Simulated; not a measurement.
**Ca3Y2: vibrational free energy, entropy and heat capacity**

Theory: DFT PBE, scalar-relativistic, plane waves, PAW. Plane waves to 420 eV; Γ-centred k mesh 8×8×2; Gaussian smearing of 0.10 eV. No spin polarisation. Phonons by linear response, acoustic sum rule imposed.

The cell, relaxed at this level:
```xyz
10
Lattice="3.7407 0.0000 0.0000 0.0000 3.7407 0.0000 0.0000 0.0000 26.9608" Properties=species:S:1:pos:R:3 pbc="T T T"
Ca    1.8704    0.0000    1.4815
Ca    1.8704    0.0000    6.7468
Ca    1.8704    0.0000   17.2708
Ca    0.0000    1.8704   20.2140
Ca    0.0000    1.8704   25.4793
Ca    0.0000    1.8704    9.6900
Y     1.8704    0.0000   12.3503
Y     1.8704    0.0000   22.8488
Y     0.0000    1.8704   14.6105
Y     0.0000    1.8704    4.1120
```

The cell was found from a structure generator's guess, not taken from experiment. In a metal, frequencies and elastic constants depend on the k mesh and the smearing, soft modes and shear constants most. The q mesh is coarse, so values between its points are rough.

Force constants from linear response on a 2×2×1 q mesh, interpolated to a fine mesh.

Question: What is the zero-point energy per atom?

Answer: 20.5 meV.

Question: How large are the vibrational entropy and heat capacity at 300 K?

Answer: S = 5.15 k_B and C_V = 2.92 k_B per atom, 97 % of the Dulong–Petit value.

Question: Tabulate them against temperature.

Answer:
```
T (K)  F_vib (meV/atom)  S (k_B/atom)  C_V (k_B/atom)
  100              13.0          2.14            2.42
  200             -14.0          3.98            2.83
  300             -53.7          5.15            2.92
  400            -102.0          6.00            2.96
  500            -156.6          6.66            2.97
  600            -216.5          7.21            2.98
  700            -280.6          7.67            2.99
  800            -348.4          8.06            2.99
  900            -419.4          8.42            2.99
 1000            -493.3          8.73            2.99
```

Cost: the PBE phonon run behind this took 26 min of wall time on 3 threads of Intel Xeon Platinum 8488C (Sapphire Rapids), with a peak memory of 3.6 GiB. Launch command: `dft run input.yaml --threads 3 --pin off --max-ram 7680MiB --backend cpu --events-out ev --progress --plain --runs-dir out`. The host was shared with other jobs. The program was a development build.
